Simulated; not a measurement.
How far is this Zn5CdS6 from the hull?

Method: DFT PBE, scalar-relativistic, plane waves, PAW. Settings: cutoff 420 eV, Γ-centred meshes spaced at most about 0.3 Å⁻¹ (2π included), Gaussian smearing. No spin polarisation.

The zero of energy is the elements' standard structures at the same level; no fitted shifts are applied.

Temperature and zero-point effects are left out. The reference form of S is held partly by dispersion forces, which this level lacks.

The competitors are the elements and 9 reference phases of this chemical system (from databases or known types, among them Cd2S, CdS, CdS2, Zn3Cd, Zn3CdS4, ZnCd3S4, ZnCdS2, ZnS), relaxed at the same level; other known phases may be missing.

The candidate was reached from: Zn and Cd ordered on wurtzite sites.

```yaml
crystal:
  lattice:
    - [6.75848, 0.00000, 0.00000]
    - [-3.37924, 5.85302, 0.00000]
    - [0.00000, 0.00000, 6.38718]
  atoms:
    - { symbol: Zn, position: [0.66055, 0.00000, 0.99960] }
    - { symbol: Zn, position: [0.33945, 0.33945, 0.99960] }
    - { symbol: Zn, position: [0.00000, 0.66055, 0.99960] }
    - { symbol: Zn, position: [0.66667, 0.33333, 0.50038] }
    - { symbol: Zn, position: [0.33333, 0.66667, 0.50038] }
    - { symbol: Cd, position: [0.00000, 0.00000, 0.50072] }
    - { symbol: S, position: [0.64540, 0.00000, 0.36895] }
    - { symbol: S, position: [0.35460, 0.35460, 0.36895] }
    - { symbol: S, position: [0.00000, 0.64540, 0.36895] }
    - { symbol: S, position: [0.00000, 0.00000, 0.90074] }
    - { symbol: S, position: [0.66667, 0.33333, 0.87105] }
    - { symbol: S, position: [0.33333, 0.66667, 0.87105] }
```

The lowest competing mixture at this composition:

```csv
phase,space group,source,share of atoms,ΔE_f (eV/atom)
CdS,P6_3mc (No. 186),COD,0.1667,-0.660
ZnS,F-43m (No. 216),COD,0.8333,-0.822
```

Task: What are the hull's energy here, the candidate's formation energy and its margin?

Result: The hull lies at -0.795 eV/atom, the weighted sum of the last column. The candidate has -0.787 eV/atom, which is 8 meV/atom above it (9 meV/atom from unrounded values). The candidate matches no cell in the subsets of the Crystallography Open Database and the Materials Project at hand. That margin is within the range where metastable phases are often made. Whether it is a true minimum wasn't tested by phonons.
